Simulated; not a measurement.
# LaAg: energy above zero pressure cell and pressure against volume per atom

Results calculated with an electronic-structure code, not measured. Plane-wave density functional theory, PAW datasets, Gaussian smearing 0.05 eV: one cell with all forces under 0.002 eV/angstrom; stress (xx yy zz yz xz xy) and pressure positive in compression; spin moments; energy counted from the lowest of this functional's runs near zero pressure.

Cell of the first row (space group Pm-3m, No. 221):
```
CELL_PARAMETERS angstrom
3.76000 0.00000 0.00000
0.00000 3.76000 0.00000
0.00000 0.00000 3.76000
ATOMIC_POSITIONS crystal
La 0.00000 0.00000 0.00000
Ag 0.50000 0.50000 0.50000
```

Settings of every row: functional revPBE; exact exchange fraction 0; fraction rule fixed; exchange screening 0 Å⁻¹; dispersion none; spin treatment none; moment partition spheres; spin axis none; wave cutoff 420 eV; k mesh 8x8x8; SCF start atoms; lower state search light; symmetry use detected.

Atom first moment, atom hubbard u: 0 on all atoms.

Limits: no spin-orbit coupling, which matters for these elements.

```csv
row,volume per atom (Å³),energy above zero pressure cell (meV per atom),pressure (GPa)
1,26.579,30.16,4.59
2,27.393,11.72,2.71
3,27.71,7,2.05
4,28.287,1.61,0.95
5,28.865,0,-0.03
6,29.442,?,?
7,30.019,6.53,-1.71
```

Question: what energy above zero pressure cell and pressure should row 6 give?

Worked fit of energy above zero pressure cell. Take u = (V_r/V)^(2/3) − 1 with V_r = 27.998 Å³ an atom, which is twice the finite (Eulerian) strain; such expansions in the strain, on which the Birch-Murnaghan equation of state is built, carry the rest volume and the bulk modulus. The shown rows have u = 0.03528, 0.01467, 0.00692, -0.00682, -0.02013, -0.0454. Least squares give energy above zero pressure cell = 3.818 + 390.8 × u + 10016 × u² + 2023 × u³ meV per atom; a parabola predicts inner rows, each left out in turn, worse (root mean square 0.044 against 0.015 meV per atom). The rows lie off it by 0.00, 0.01, 0.00, -0.01, 0.01, 0.00. Its lowest point lies at u = -0.0196, or V = 28.84 Å³ an atom, and the curvature there gives the bulk modulus at fixed shape and fractions, B = (4/9)(1 + u)² E″(u)/V = 47 GPa. The withheld row has u = -0.03297, so the fit gives 3.818 + 390.8 × (-0.03297) + 10016 × (-0.03297)² + 2023 × (-0.03297)³ = 1.75 meV per atom.

The calculation gave 1.76 meV per atom. The fit lies 0.01 meV per atom (0.033 % of the column's range) below it, one unit of the last digit.

Worked fit of pressure. Take u = (V_r/V)^(2/3) − 1 with V_r = 27.998 Å³ an atom, which is twice the finite (Eulerian) strain; such expansions in the strain, on which the Birch-Murnaghan equation of state is built, carry the rest volume and the bulk modulus. The shown rows have u = 0.03528, 0.01467, 0.00692, -0.00682, -0.02013, -0.0454. Least squares give pressure = 1.489 + 80.21 × u + 216.1 × u² GPa; a straight line predicts inner rows, each left out in turn, worse (root mean square 0.13 against 0.007 GPa). The rows lie off it by 0.00, 0.00, 0.00, 0.00, 0.01, 0.00. The pressure vanishes at u = -0.0196, or V = 28.84 Å³ an atom, and there the bulk modulus at fixed shape and fractions is B = −V dP/dV = (2/3)(1 + u) dP/du = 46.9 GPa. The withheld row has u = -0.03297, so the fit gives 1.489 + 80.21 × (-0.03297) + 216.1 × (-0.03297)² = -0.92 GPa.

The calculation gave -0.91 GPa. The fit lies 0.01 GPa (1.1 % of the value, 0.16 % of the column's range) below it, one unit of the last digit.

Timing: 7 timed runs behind this (revPBE single point; inputs of 2 atoms) took 0.79 to 0.89 s of wall time each (median 0.82 s), on 4 threads of Arm Neoverse V1. Launch command: `dft run input.yaml --threads 4 --pin off --max-ram 6144MiB --backend cpu --events-out ev --progress --plain --runs-dir out`. The hosts were shared with other jobs. The program was a development build.
